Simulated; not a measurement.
These are results of DFT PBE, scalar-relativistic, plane waves, PAW, not measurements. Settings: cutoff 420 eV, Γ-centred meshes spaced at most about 0.3 Å⁻¹, and about 0.25 Å⁻¹ or finer for metals (2π included), Gaussian smearing. Spin is collinear in cells that carry moments; the others ran without spin or lost their moments.

Temperature and zero-point effects are left out.

Question: Order these relaxed structures of V2SiS3 by energy, lowest first, with the energy over the lowest of them.
A.
(no moments)
```xyz
6
Lattice="4.6105 0.0000 0.0000 0.0000 4.6105 0.0000 0.0000 0.0000 4.5882" Properties=species:S:1:pos:R:3 pbc="T T T"
V     2.3053    0.0000    1.2025
V     0.0000    2.3053    1.2025
Si    2.3053    2.3053    0.2538
S     2.3053    0.0000    3.5190
S     0.0000    2.3053    3.5190
S     0.0000    0.0000    1.2809
```

B.
(parallel moments up to 0.7 μB)
```xyz
6
Lattice="5.7276 0.0000 0.0000 -2.8638 4.9603 0.0000 0.0000 0.0000 3.0684" Properties=species:S:1:pos:R:3 pbc="T T T"
V     0.0000    3.3068    0.0000
V     2.8638    1.6534    0.0000
Si    0.0000    0.0000    0.0000
S     1.8764    3.2500    1.5342
S     1.9749    0.0000    1.5342
S    -0.9874    1.7103    1.5342
```

C.
(no moments)
```xyz
6
Lattice="3.3180 0.0000 0.0000 0.0000 3.3180 0.0000 0.0000 0.0000 8.5647" Properties=species:S:1:pos:R:3 pbc="T T T"
V     0.0000    0.0000    7.5903
V     0.0000    0.0000    0.9744
Si    1.6590    1.6590    4.2824
S     0.0000    0.0000    4.2824
S     1.6590    1.6590    1.7166
S     1.6590    1.6590    6.8482
```

D.
(no moments)
```xyz
6
Lattice="2.9441 0.0000 0.0000 0.0000 2.9441 0.0000 0.0000 0.0000 9.5960" Properties=species:S:1:pos:R:3 pbc="T T T"
V     0.0000    0.0000    3.2538
V     0.0000    0.0000    6.3422
Si    0.0000    0.0000    0.0000
S     1.4720    1.4720    1.9637
S     1.4720    1.4720    4.7980
S     1.4720    1.4720    7.6324
```

Answer: C (0 meV/atom), B (26 meV/atom), A (74 meV/atom), D (117 meV/atom). Forms: C P4/mmm; B P-62m; A P4mm; D P4/mmm. All come from invented guesses.

The k mesh leaves some 4 meV/atom of noise in the energy of each metallic cell. No Hubbard U is applied to the 3d shell of V. The magnetic state reached may not be the lowest. Cells relaxed within their symmetry can be saddle points. Some structure types and database cells were kept out of the candidates from the start, so a known form may be missing.
